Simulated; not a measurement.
**RaS (CsCl type): equation of state and elastic constants**

An exercise on one series of results from a longer session: the logs are not shown, and one member is left open.

Method: DFT PBE, scalar-relativistic, plane waves, PAW.

2 further runs of the same task are left out: 2 that didn't finish.

## The starting structure

It takes space group Pm-3m (No. 221, cubic). Conventional cell: a = 3.946 Å, b = 3.946 Å, c = 3.946 Å, α = 90.00°, β = 90.00°, γ = 90.00°. Ra (site symmetry m-3m) has 8 S at 3.42 Å as nearest neighbours. S (site symmetry m-3m) has 8 Ra at 3.42 Å as nearest neighbours.

Coordinates:

```
Ra S
1.0
     3.94609    0.00000    0.00000
     0.00000    3.94609    0.00000
     0.00000    0.00000    3.94609
Ra S
1 1
Direct
  0.00000 0.00000 0.00000
  0.50000 0.50000 0.50000
```

An earlier run at PBE left this cell at 30.723 Å³/atom and 0.00 GPa (6×6×6 mesh).

Volume factors to run: 0.980, 1.020, 0.960, 1.040, 1.070, 1.100, 0.945.

Set-up of the first run:

Input file input.yaml:

```yaml
crystal:
  lattice:
    - [3.9196025016, 0.0, 0.0]
    - [0.0, 3.9196025016, 0.0]
    - [0.0, 0.0, 3.9196025016]
  atoms:
    - { symbol: Ra, position: [0.0, 0.0, 0.0] }
    - { symbol: S, position: [0.5, 0.5, 0.5] }
basis:
  ecutwfc: 600
  ecutrho_ratio: 5
kpoints:
  mp_grid: { grid: [6, 6, 6] }
hamiltonian:
  xc: pbe
scf:
  occupations: { method: gaussian, width: 0.05 }
output:
  forces: true
  stress: true
  eigenvalues: true
```

Launch:

```
> dft run input.yaml --threads 2 --pin off --max-ram 3072MiB --backend cpu --events-out ev --progress --plain --runs-dir out
```

Among the steps run: Volume × 0.980; Scaling the volume by 1.020; Scaling the volume by 0.960; At 1.040 of the relaxed volume; Scaling the volume by 1.070; At 1.100 of the relaxed volume; Scaling the volume by 0.945.

One of the session's tables, all rows but one given; the rest of the session is left out.

It belongs to the step «Energy and pressure against volume». 

| volume (Å³/atom) | energy (meV/atom) | pressure (GPa) | gap (eV) |
| --- | --- | --- | --- |
| 29.034 | 13.46 | 2.69 | 1.81 |
| 29.495 | 6.92 | 1.87 | 1.85 |
| 30.109 | 1.67 | 0.89 | 1.89 |
| 30.723 | 0.00 | 0.00 | 1.93 |
| 31.338 | 1.55 | -0.79 | 1.96 |
| 31.952 | ? | ? | ? |
| 32.874 | 17.43 | -2.44 | 2.03 |
| 33.796 | 33.84 | -3.24 | 2.05 |

**Question.** Estimate the row for volume (Å³/atom) = 31.952.

Worked estimate for «energy (meV/atom)». A straight line through the neighbours (31.338, 1.55) and (32.874, 17.43) gives 1.55 + (17.43 − 1.55) × (31.952 − 31.338) / (32.874 − 31.338) = 7.90; a parabola fitted to 4 rows on both sides gives 6.13.

**Answer.** energy (meV/atom): 5.99; pressure (GPa): -1.51; gap (eV): 1.99. In «energy (meV/atom)» the line misses by +1.91 and the parabola by +0.14.

Wall-clock times with 2 atoms in the input, where recorded: PBE single point (8 runs), 1.5 to 11 s each; PBE elastic-constant run, 13 s. They ran on 2 threads of Arm Neoverse V1. The times give a sense of scale, and aren't a controlled comparison. The hosts were shared, and the program was a development build.
